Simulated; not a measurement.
# ThP (rocksalt): zero-pressure volume and bulk modulus with BLYP

Aim: take the cell of ThP (rocksalt) to zero pressure with BLYP, then fit an equation of state.

Method: DFT BLYP, scalar-relativistic, plane waves, PAW.

22 further runs of the same task are left out: 22 set aside as unsound or not needed.

### 1 The starting structure

It takes space group Fm-3m (No. 225, cubic). The conventional cell has a = 5.827 Å, b = 5.827 Å, c = 5.827 Å, α = 90.00°, β = 90.00°, γ = 90.00°. Th (site symmetry m-3m) is surrounded by 6 P at 2.91 Å. Around P (site symmetry m-3m) lie 6 Th at 2.91 Å.

As a file:

```xyz
2
Lattice="0.0000 2.9135 2.9135 2.9135 0.0000 2.9135 2.9135 2.9135 0.0000" Properties=species:S:1:pos:R:3 pbc="T T T"
Th    2.9135    2.9135    2.9135
P     0.0000    0.0000    0.0000
```

An earlier run on this cell at PBE gave 1.84 GPa at 24.731 Å³/atom (8×8×8 mesh), metallic.

### 2 At the given cell

Contents of input.yaml:

```yaml
crystal:
  lattice:
    - [0.0, 2.9135002735, 2.9135002735]
    - [2.9135002735, 0.0, 2.9135002735]
    - [2.9135002735, 2.9135002735, 0.0]
  atoms:
    - { symbol: Th, position: [0.5, 0.5, 0.5] }
    - { symbol: P, position: [0.0, 0.0, 0.0] }
basis:
  ecutwfc: 420
  ecutrho_ratio: 4
kpoints:
  mp_grid: { grid: [8, 8, 8] }
hamiltonian:
  xc: blyp
scf:
  occupations: { method: gaussian, width: 0.05 }
output:
  forces: true
  stress: true
  eigenvalues: true
```

Run with:

```
$ dft run input.yaml --threads 4 --pin off --max-ram 6144MiB --backend cpu --events-out ev --progress --plain --runs-dir out
```

Standard output:

```text
Warning: RAYON_NUM_THREADS=4 ignored (pool sized by the plan → 4); use --threads N
Engine: dft, aarch64-unknown-linux-gnu
Pseudopotentials: kind: paw
Pseudopotential: Th, paw, valence charge 12, recommended cutoff 420 eV (normal), Th.paw
Pseudopotential: P, paw, valence charge 5, recommended cutoff 420 eV (normal), P.paw
Functional definition: BLYP
  parameter beta = 0.0042
  parameter a = 0.04918
  parameter b = 0.132
  parameter c = 0.2533
  parameter d = 0.349
  exchange = b88_x(beta = beta)
  correlation = lyp_c(a = a, b = b, c = c, d = d)
Crystal: 2 atoms, lattice volume = 49.462 Å³
Basis set: ecut = 420 eV, 941 PW (Γ), exchange–correlation on 60×60×60 points (8 copies of the dense FFT grid, shifted against one another)
Bands: 13, of which v1, the nominal top of the filled ones, is band 9 counted from 1 (8 counted from 0)
Symmetry: 48 space group operations
Space group: Fm-3m (ITA 225), of the structure as read, at distance tolerance 3.7e-5 Å
k-points: 29 of 512
Non-local potential: Th, projectors of the file, l = 0: 3, l = 1: 2, l = 2: 2, l = 3: 3
Non-local potential: P, projectors of the file, l = 0: 2, l = 1: 2, l = 2: 2
PAW form: soft (Blöchl's): semilocal exchange-correlation on the pseudo side does not see the compensation charge
PAW frozen core: Th, regenerated for the run's functional, and the local potential with it (the file was generated under x = pbe(κ = 0.804, μ = 0.2195149727645171), c = pbe(β = 0.06672455060314922))
PAW frozen core: P, regenerated for the run's functional, and the local potential with it (the file was generated under x = pbe(κ = 0.804, μ = 0.2195149727645171), c = pbe(β = 0.06672455060314922))
PAW one-centre angular grid: Th, 590 points (default); XC on 64 Gauss nodes
PAW one-centre angular grid: P, 110 points (default); XC on 64 Gauss nodes
Initial density: superposition of atomic densities (neutral atoms: chi_scale 0, normalization atom), corrected by the library's trained network
Initial wavefunctions: pseudopotential atomic-orbital guess
Functional: x = b88, c = lyp
SCF iter   1: F=—  HF=-14028.235973 eV  |F-HF|=—  |Δ(HF+E_count)|=         —  Δρ=9.96e-3  dr2=8.99e-2  ethr=1.77e-3  ⟨swp⟩=5.7  Hψ=2038  notcnv=0
preconditioner: auto → none  [insulator: Δε(μ)=0.055 eV  Ē_g=11.278 eV  σ=0.050 eV  W_gap=0.55  n_scr=14 (ndim 8)  ℏωp=20.4 eV  f_vac=0.000  D(μ)=1.37/eV (n_scr^D=14)  ε∞_Penn≈4.3]
SCF iter   2: F=—  HF=-14028.208524 eV  |F-HF|=—  |Δ(HF+E_count)|=   2.74e-2  Δρ=3.13e-3  dr2=1.09e-2  ethr=5.29e-4  ⟨swp⟩=2.2  Hψ=854  notcnv=0  defer=10
SCF iter   3: F=—  HF=-14028.205672 eV  |F-HF|=—  |Δ(HF+E_count)|=   2.85e-3  Δρ=1.08e-3  dr2=8.64e-4  ethr=6.43e-5  ⟨swp⟩=2.9  Hψ=719  notcnv=0  defer=10
SCF iter   4: F=—  HF=-14028.205652 eV  |F-HF|=—  |Δ(HF+E_count)|=   2.04e-5  Δρ=4.31e-4  dr2=8.40e-5  ethr=5.08e-6  ⟨swp⟩=2.0  Hψ=499  notcnv=0  defer=10
SCF iter   5: F=—  HF=-14028.205713 eV  |F-HF|=—  |Δ(HF+E_count)|=   6.09e-5  Δρ=6.09e-5  dr2=2.06e-6  ethr=4.94e-7  ⟨swp⟩=2.0  Hψ=507  notcnv=0  defer=10
SCF iter   6: F=-14028.205714 eV  HF=-14028.205714 eV  |F-HF|=1.58e-8  |Δ(HF+E_count)|=   1.43e-6  Δρ=6.67e-6  dr2=1.35e-8  ethr=5.88e-10  ⟨swp⟩=7.0  Hψ=2404  notcnv=0
SCF 1 converged in 6 iterations: F = -14028.205714 eV  dr2 = 1.35e-8
SCF converged after 6 iterations
Free energy (F): -14028.205714 eV
Harris-Foulkes:  -14028.205714 eV  (|F-HF|=1.58e-8)
Internal energy: -14028.203961 eV  (E = F + TS)
E sigma→0 (E₀):  -14028.204837 eV
Entropy (-TS):   -0.001753 eV (-0.877 meV/atom)
Fermi energy:    13.747175 eV
--- Per-component energies (eV) ---
  E_band       = 9.232512
  E_kinetic    = 299.034819
  E_local      = -398.089282  (includes V_loc(G=0)·N_el)
  E_nonlocal   = 195.336063
  E_hartree    = 100.726285
  E_xc         = -446.242347
  E_vxc        = -233.023718  (∫ρ·V_xc dr)
  E_paw        = -12660.127187  (= ΣΔE_a)
  E_vpaw       = -55.478629  (= ΣTr[D̂ρ^β])
  E_aug_tail   = 0.000003  (compensation charges beyond the density's cutoff)
  E_ewald      = -1118.968293
  E_core_change = 0.125980  (= ΣΔE_core)
  E_smearing   = -0.001753  (= −TS)
  E_closure    = -0.000000  (closes the sum)
  Σ components = -14028.205714   (vs F -14028.205714, Δ=0.00e0)
--- Forces (eV/Å), atoms counted from 1 ---
  atom   1  Th     0.00000000    -0.00000000    -0.00000000
  atom   2  P     -0.00000000     0.00000000    -0.00000000
  max |Σ_I F_I| component: 6.11e-30 eV/Å
--- Stress (GPa, compression-positive) ---
        7.358615      -0.000000       0.000000
        0.000000       7.358615      -0.000000
        0.000000       0.000000       7.358615
  P = ⅓ Tr σ = 7.3586 GPa (73.586 kbar)
--- Band table (eV; the first three rows and the last of 29) ---
  k-point 0: bands = ["-26.0150", "-3.6652", "-3.6652", "-3.6652", "2.6269", "11.9945", "11.9945", "11.9945", "13.9443", "13.9443", "13.9443", "14.9478", "15.0432"]
  k-point 1: bands = ["-26.0091", "-3.8410", "-3.6769", "-3.6769", "2.9365", "11.3297", "11.6038", "11.6038", "13.8255", "14.1492", "14.1492", "15.3615", "15.3615"]
  k-point 2: bands = ["-25.9946", "-4.2194", "-3.7047", "-3.7047", "3.6772", "10.1110", "10.9368", "10.9368", "13.9247", "14.6284", "14.6284", "15.7479", "15.7479"]
  k-point 28: bands = ["-25.9608", "-4.1990", "-4.1990", "-4.0484", "3.7557", "10.1547", "11.5272", "11.5272", "14.3058", "14.3058", "15.7683", "15.7683", "15.8777"]
```

Run time: 1.2 s. Hardware: 4 threads of Arm Neoverse N1, shared host; peak memory 0.4 GiB.

Read off: volume 24.731 Å³/atom, pressure 7.36 GPa, no gap.

### 3 Stepping to 25.944 Å³/atom

Changes to input.yaml since step 2:

```diff
@@ -2,5 +2,5 @@
   lattice:
-    - [0.0, 2.9135002735, 2.9135002735]
-    - [2.9135002735, 0.0, 2.9135002735]
-    - [2.9135002735, 2.9135002735, 0.0]
+    - [0.0, 2.9603847072, 2.9603847072]
+    - [2.9603847072, 0.0, 2.9603847072]
+    - [2.9603847072, 2.9603847072, 0.0]
   atoms:
```

Run with:

```
$ dft run input.yaml --threads 4 --pin off --max-ram 6144MiB --backend cpu --events-out ev --progress --plain --runs-dir out
```

Standard output:

```text
Warning: RAYON_NUM_THREADS=4 ignored (pool sized by the plan → 4); use --threads N
[... 12 set-up lines as earlier in the session ...]
Crystal: 2 atoms, lattice volume = 51.889 Å³
Basis set: ecut = 420 eV, 965 PW (Γ), exchange–correlation on 60×60×60 points (8 copies of the dense FFT grid, shifted against one another)
Bands: 13, of which v1, the nominal top of the filled ones, is band 9 counted from 1 (8 counted from 0)
[... 2 set-up lines as earlier in the session ...]
k-points: 29 of 512
[... 10 set-up lines as earlier in the session ...]
SCF iter   1: F=—  HF=-14028.300969 eV  |F-HF|=—  |Δ(HF+E_count)|=         —  Δρ=9.40e-3  dr2=8.57e-2  ethr=1.77e-3  ⟨swp⟩=5.7  Hψ=2030  notcnv=0
preconditioner: auto → none  [insulator: Δε(μ)=0.053 eV  Ē_g=11.188 eV  σ=0.050 eV  W_gap=0.54  n_scr=14 (ndim 8)  ℏωp=20.0 eV  f_vac=0.000  D(μ)=1.44/eV (n_scr^D=14)  ε∞_Penn≈4.2]
SCF iter   2: F=—  HF=-14028.275379 eV  |F-HF|=—  |Δ(HF+E_count)|=   2.56e-2  Δρ=3.14e-3  dr2=1.19e-2  ethr=5.04e-4  ⟨swp⟩=2.1  Hψ=854  notcnv=0  defer=10
SCF iter   3: F=—  HF=-14028.272383 eV  |F-HF|=—  |Δ(HF+E_count)|=   3.00e-3  Δρ=1.11e-3  dr2=9.77e-4  ethr=7.00e-5  ⟨swp⟩=2.8  Hψ=707  notcnv=0  defer=10
SCF iter   4: F=—  HF=-14028.272340 eV  |F-HF|=—  |Δ(HF+E_count)|=   4.28e-5  Δρ=4.32e-4  dr2=8.46e-5  ethr=5.75e-6  ⟨swp⟩=2.0  Hψ=497  notcnv=0  defer=10
SCF iter   5: F=—  HF=-14028.272409 eV  |F-HF|=—  |Δ(HF+E_count)|=   6.87e-5  Δρ=7.20e-5  dr2=4.12e-6  ethr=4.98e-7  ⟨swp⟩=2.0  Hψ=515  notcnv=0  defer=10
SCF iter   6: F=-14028.272410 eV  HF=-14028.272410 eV  |F-HF|=1.65e-8  |Δ(HF+E_count)|=   9.08e-7  Δρ=7.24e-6  dr2=1.98e-8  ethr=5.88e-10  ⟨swp⟩=7.3  Hψ=2422  notcnv=0
SCF 1 converged in 6 iterations: F = -14028.272410 eV  dr2 = 1.98e-8
SCF converged after 6 iterations
Free energy (F): -14028.272410 eV
Harris-Foulkes:  -14028.272410 eV  (|F-HF|=1.65e-8)
Internal energy: -14028.270642 eV  (E = F + TS)
E sigma→0 (E₀):  -14028.271526 eV
Entropy (-TS):   -0.001768 eV (-0.884 meV/atom)
Fermi energy:    13.085712 eV
--- Per-component energies (eV) ---
  E_band       = -3.241508
  E_kinetic    = 296.377428
  E_local      = -418.951807  (includes V_loc(G=0)·N_el)
  E_nonlocal   = 194.923977
  E_hartree    = 105.769080
  E_xc         = -445.232085
  E_vxc        = -231.676302  (∫ρ·V_xc dr)
  E_paw        = -12660.036336  (= ΣΔE_a)
  E_vpaw       = -55.454037  (= ΣTr[D̂ρ^β])
  E_aug_tail   = 0.000003  (compensation charges beyond the density's cutoff)
  E_ewald      = -1101.246882
  E_core_change = 0.125980  (= ΣΔE_core)
  E_smearing   = -0.001768  (= −TS)
  E_closure    = -0.000000  (closes the sum)
  Σ components = -14028.272410   (vs F -14028.272410, Δ=0.00e0)
--- Forces (eV/Å), atoms counted from 1 ---
  atom   1  Th     0.00000000    -0.00000000    -0.00000000
  atom   2  P     -0.00000000     0.00000000    -0.00000000
  max |Σ_I F_I| component: 5.55e-30 eV/Å
--- Stress (GPa, compression-positive) ---
        1.683865      -0.000000       0.000000
       -0.000000       1.683865      -0.000000
        0.000000      -0.000000       1.683865
  P = ⅓ Tr σ = 1.6839 GPa (16.839 kbar)
--- Band table (eV; the first three rows and the last of 29) ---
  k-point 0: bands = ["-26.8866", "-4.5324", "-4.5324", "-4.5324", "2.0666", "11.3300", "11.3300", "11.3300", "13.2797", "13.2797", "13.2797", "14.1917", "14.3048"]
  k-point 1: bands = ["-26.8820", "-4.6751", "-4.5423", "-4.5423", "2.3374", "10.6755", "10.9622", "10.9622", "13.1645", "13.4711", "13.4711", "14.5778", "14.5849"]
  k-point 2: bands = ["-26.8707", "-4.9886", "-4.5661", "-4.5661", "2.9957", "9.4892", "10.3293", "10.3293", "13.2503", "13.9123", "13.9123", "14.9125", "14.9125"]
  k-point 28: bands = ["-26.8444", "-4.9795", "-4.9795", "-4.8483", "3.1102", "9.5574", "10.7856", "10.7856", "13.5979", "13.5979", "14.9155", "14.9155", "15.0202"]
```

Wall time 1.2 s (4 threads of Arm Neoverse N1, shared host); peak memory 0.4 GiB.

Result: volume 25.944 Å³/atom, pressure 1.68 GPa, metallic.

### 4 Stepping to 26.375 Å³/atom

Changes to input.yaml since step 3:

```diff
@@ -2,5 +2,5 @@
   lattice:
-    - [0.0, 2.9603847072, 2.9603847072]
-    - [2.9603847072, 0.0, 2.9603847072]
-    - [2.9603847072, 2.9603847072, 0.0]
+    - [0.0, 2.9766648778, 2.9766648778]
+    - [2.9766648778, 0.0, 2.9766648778]
+    - [2.9766648778, 2.9766648778, 0.0]
   atoms:
```

Run with:

```
$ dft run input.yaml --threads 4 --pin off --max-ram 6144MiB --backend cpu --events-out ev --progress --plain --runs-dir out
```

Standard output:

```text
Warning: RAYON_NUM_THREADS=4 ignored (pool sized by the plan → 4); use --threads N
[... 12 set-up lines as earlier in the session ...]
Crystal: 2 atoms, lattice volume = 52.750 Å³
Basis set: ecut = 420 eV, 965 PW (Γ), exchange–correlation on 60×60×60 points (8 copies of the dense FFT grid, shifted against one another)
Bands: 13, of which v1, the nominal top of the filled ones, is band 9 counted from 1 (8 counted from 0)
[... 1 set-up line as earlier in the session ...]
Space group: Fm-3m (ITA 225), of the structure as read, at distance tolerance 3.8e-5 Å
k-points: 29 of 512
[... 10 set-up lines as earlier in the session ...]
SCF iter   1: F=—  HF=-14028.304727 eV  |F-HF|=—  |Δ(HF+E_count)|=         —  Δρ=9.23e-3  dr2=8.43e-2  ethr=1.77e-3  ⟨swp⟩=5.7  Hψ=2048  notcnv=0
preconditioner: auto → none  [insulator: Δε(μ)=0.052 eV  Ē_g=11.156 eV  σ=0.050 eV  W_gap=0.53  n_scr=14 (ndim 8)  ℏωp=19.8 eV  f_vac=0.000  D(μ)=1.47/eV (n_scr^D=14)  ε∞_Penn≈4.2]
SCF iter   2: F=—  HF=-14028.279845 eV  |F-HF|=—  |Δ(HF+E_count)|=   2.49e-2  Δρ=3.14e-3  dr2=1.23e-2  ethr=4.96e-4  ⟨swp⟩=2.1  Hψ=856  notcnv=0  defer=9
SCF iter   3: F=—  HF=-14028.276822 eV  |F-HF|=—  |Δ(HF+E_count)|=   3.02e-3  Δρ=1.13e-3  dr2=1.05e-3  ethr=7.21e-5  ⟨swp⟩=2.9  Hψ=746  notcnv=0  defer=9
SCF iter   4: F=—  HF=-14028.276755 eV  |F-HF|=—  |Δ(HF+E_count)|=   6.73e-5  Δρ=4.35e-4  dr2=8.76e-5  ethr=6.18e-6  ⟨swp⟩=2.0  Hψ=498  notcnv=0  defer=9
SCF iter   5: F=—  HF=-14028.276830 eV  |F-HF|=—  |Δ(HF+E_count)|=   7.50e-5  Δρ=7.81e-5  dr2=4.98e-6  ethr=5.15e-7  ⟨swp⟩=2.0  Hψ=510  notcnv=0  defer=9
SCF iter   6: F=-14028.276831 eV  HF=-14028.276831 eV  |F-HF|=2.26e-8  |Δ(HF+E_count)|=   1.01e-6  Δρ=7.65e-6  dr2=2.07e-8  ethr=5.88e-10  ⟨swp⟩=7.4  Hψ=2387  notcnv=0
SCF 1 converged in 6 iterations: F = -14028.276831 eV  dr2 = 2.07e-8
SCF converged after 6 iterations
Free energy (F): -14028.276831 eV
Harris-Foulkes:  -14028.276831 eV  (|F-HF|=2.26e-8)
Internal energy: -14028.275043 eV  (E = F + TS)
E sigma→0 (E₀):  -14028.275937 eV
Entropy (-TS):   -0.001788 eV (-0.894 meV/atom)
Fermi energy:    12.863245 eV
--- Per-component energies (eV) ---
  E_band       = -7.416294
  E_kinetic    = 295.512624
  E_local      = -426.118164  (includes V_loc(G=0)·N_el)
  E_nonlocal   = 194.804547
  E_hartree    = 107.530561
  E_xc         = -444.893835
  E_vxc        = -231.225131  (∫ρ·V_xc dr)
  E_paw        = -12660.012887  (= ΣΔE_a)
  E_vpaw       = -55.452376  (= ΣTr[D̂ρ^β])
  E_aug_tail   = 0.000003  (compensation charges beyond the density's cutoff)
  E_ewald      = -1095.223870
  E_core_change = 0.125980  (= ΣΔE_core)
  E_smearing   = -0.001788  (= −TS)
  E_closure    = 0.000000  (closes the sum)
  Σ components = -14028.276831   (vs F -14028.276831, Δ=0.00e0)
--- Forces (eV/Å), atoms counted from 1 ---
  atom   1  Th     0.00000000    -0.00000000    -0.00000000
  atom   2  P     -0.00000000    -0.00000000    -0.00000000
  max |Σ_I F_I| component: 6.80e-30 eV/Å
--- Stress (GPa, compression-positive) ---
       -0.015573      -0.000000       0.000000
       -0.000000      -0.015573       0.000000
       -0.000000       0.000000      -0.015573
  P = ⅓ Tr σ = -0.0156 GPa (-0.156 kbar)
--- Band table (eV; the first three rows and the last of 29) ---
  k-point 0: bands = ["-27.1794", "-4.8233", "-4.8233", "-4.8233", "1.8809", "11.1081", "11.1081", "11.1081", "13.0563", "13.0563", "13.0563", "13.9365", "14.0571"]
  k-point 1: bands = ["-27.1751", "-4.9561", "-4.8327", "-4.8327", "2.1396", "10.4572", "10.7480", "10.7480", "12.9421", "13.2430", "13.2430", "14.3094", "14.3241"]
  k-point 2: bands = ["-27.1648", "-5.2496", "-4.8553", "-4.8553", "2.7714", "9.2822", "10.1264", "10.1264", "13.0234", "13.6713", "13.6713", "14.6321", "14.6321"]
  k-point 28: bands = ["-27.1407", "-5.2436", "-5.2436", "-5.1188", "2.8962", "9.3584", "10.5408", "10.5408", "13.3601", "13.3601", "14.6294", "14.6294", "14.7326"]
```

Run time: 1.2 s. Hardware: 4 threads of Arm Neoverse N1, shared host; peak memory 0.41 GiB.

Read off: volume 26.375 Å³/atom, pressure -0.02 GPa, metallic.

### 5 Volume × 0.98 of the new zero

Changes to input.yaml since step 4:

```diff
@@ -2,5 +2,5 @@
   lattice:
-    - [0.0, 2.9766648778, 2.9766648778]
-    - [2.9766648778, 0.0, 2.9766648778]
-    - [2.9766648778, 2.9766648778, 0.0]
+    - [0.0, 2.9566866592, 2.9566866592]
+    - [2.9566866592, 0.0, 2.9566866592]
+    - [2.9566866592, 2.9566866592, 0.0]
   atoms:
```

Run with:

```
$ dft run input.yaml --threads 4 --pin off --max-ram 6144MiB --backend cpu --events-out ev --progress --plain --runs-dir out
```

Standard output:

```text
Warning: RAYON_NUM_THREADS=4 ignored (pool sized by the plan → 4); use --threads N
[... 12 set-up lines as earlier in the session ...]
Crystal: 2 atoms, lattice volume = 51.695 Å³
Basis set: ecut = 420 eV, 965 PW (Γ), exchange–correlation on 60×60×60 points (8 copies of the dense FFT grid, shifted against one another)
Bands: 13, of which v1, the nominal top of the filled ones, is band 9 counted from 1 (8 counted from 0)
[... 2 set-up lines as earlier in the session ...]
k-points: 29 of 512
[... 10 set-up lines as earlier in the session ...]
SCF iter   1: F=—  HF=-14028.298840 eV  |F-HF|=—  |Δ(HF+E_count)|=         —  Δρ=9.46e-3  dr2=8.61e-2  ethr=1.77e-3  ⟨swp⟩=5.7  Hψ=2042  notcnv=0
preconditioner: auto → none  [insulator: Δε(μ)=0.053 eV  Ē_g=11.195 eV  σ=0.050 eV  W_gap=0.54  n_scr=14 (ndim 8)  ℏωp=20.0 eV  f_vac=0.000  D(μ)=1.43/eV (n_scr^D=14)  ε∞_Penn≈4.2]
SCF iter   2: F=—  HF=-14028.273108 eV  |F-HF|=—  |Δ(HF+E_count)|=   2.57e-2  Δρ=3.15e-3  dr2=1.19e-2  ethr=5.07e-4  ⟨swp⟩=2.0  Hψ=852  notcnv=0  defer=10
SCF iter   3: F=—  HF=-14028.270096 eV  |F-HF|=—  |Δ(HF+E_count)|=   3.01e-3  Δρ=1.10e-3  dr2=9.62e-4  ethr=7.01e-5  ⟨swp⟩=2.8  Hψ=706  notcnv=0  defer=10
SCF iter   4: F=—  HF=-14028.270057 eV  |F-HF|=—  |Δ(HF+E_count)|=   3.89e-5  Δρ=4.31e-4  dr2=8.44e-5  ethr=5.66e-6  ⟨swp⟩=2.0  Hψ=496  notcnv=0  defer=10
SCF iter   5: F=—  HF=-14028.270127 eV  |F-HF|=—  |Δ(HF+E_count)|=   6.94e-5  Δρ=6.75e-5  dr2=3.44e-6  ethr=4.96e-7  ⟨swp⟩=2.0  Hψ=511  notcnv=0  defer=10
SCF iter   6: F=-14028.270128 eV  HF=-14028.270128 eV  |F-HF|=1.34e-8  |Δ(HF+E_count)|=   9.88e-7  Δρ=7.08e-6  dr2=2.08e-8  ethr=5.88e-10  ⟨swp⟩=7.2  Hψ=2412  notcnv=0
SCF 1 converged in 6 iterations: F = -14028.270128 eV  dr2 = 2.08e-8
SCF converged after 6 iterations
Free energy (F): -14028.270128 eV
Harris-Foulkes:  -14028.270128 eV  (|F-HF|=1.34e-8)
Internal energy: -14028.268364 eV  (E = F + TS)
E sigma→0 (E₀):  -14028.269246 eV
Entropy (-TS):   -0.001764 eV (-0.882 meV/atom)
Fermi energy:    13.136749 eV
--- Per-component energies (eV) ---
  E_band       = -2.282148
  E_kinetic    = 296.577955
  E_local      = -417.318419  (includes V_loc(G=0)·N_el)
  E_nonlocal   = 194.952732
  E_hartree    = 105.369670
  E_xc         = -445.309816
  E_vxc        = -231.779979  (∫ρ·V_xc dr)
  E_paw        = -12660.042212  (= ΣΔE_a)
  E_vpaw       = -55.454881  (= ΣTr[D̂ρ^β])
  E_aug_tail   = 0.000003  (compensation charges beyond the density's cutoff)
  E_ewald      = -1102.624256
  E_core_change = 0.125980  (= ΣΔE_core)
  E_smearing   = -0.001764  (= −TS)
  E_closure    = -0.000000  (closes the sum)
  Σ components = -14028.270128   (vs F -14028.270128, Δ=0.00e0)
--- Forces (eV/Å), atoms counted from 1 ---
  atom   1  Th     0.00000000    -0.00000000     0.00000000
  atom   2  P     -0.00000000     0.00000000    -0.00000000
  max |Σ_I F_I| component: 7.23e-30 eV/Å
--- Stress (GPa, compression-positive) ---
        2.088408       0.000000      -0.000000
       -0.000000       2.088408       0.000000
        0.000000       0.000000       2.088408
  P = ⅓ Tr σ = 2.0884 GPa (20.884 kbar)
--- Band table (eV; the first three rows and the last of 29) ---
  k-point 0: bands = ["-26.8194", "-4.4656", "-4.4656", "-4.4656", "2.1094", "11.3810", "11.3810", "11.3810", "13.3309", "13.3309", "13.3309", "14.2502", "14.3617"]
  k-point 1: bands = ["-26.8147", "-4.6107", "-4.4756", "-4.4756", "2.3831", "10.7257", "11.0115", "11.0115", "13.2156", "13.5234", "13.5234", "14.6394", "14.6448"]
  k-point 2: bands = ["-26.8032", "-4.9288", "-4.4997", "-4.4997", "3.0475", "9.5368", "10.3759", "10.3759", "13.3023", "13.9676", "13.9676", "14.9769", "14.9769"]
  k-point 28: bands = ["-26.7764", "-4.9190", "-4.9190", "-4.7863", "3.1595", "9.6032", "10.8420", "10.8420", "13.6525", "13.6525", "14.9812", "14.9812", "15.0863"]
```

Wall time 1.2 s (4 threads of Arm Neoverse N1, shared host); peak memory 0.4 GiB.

In short: volume 25.847 Å³/atom, pressure 2.09 GPa, metallic.

(Continued in part 2 of 2.)
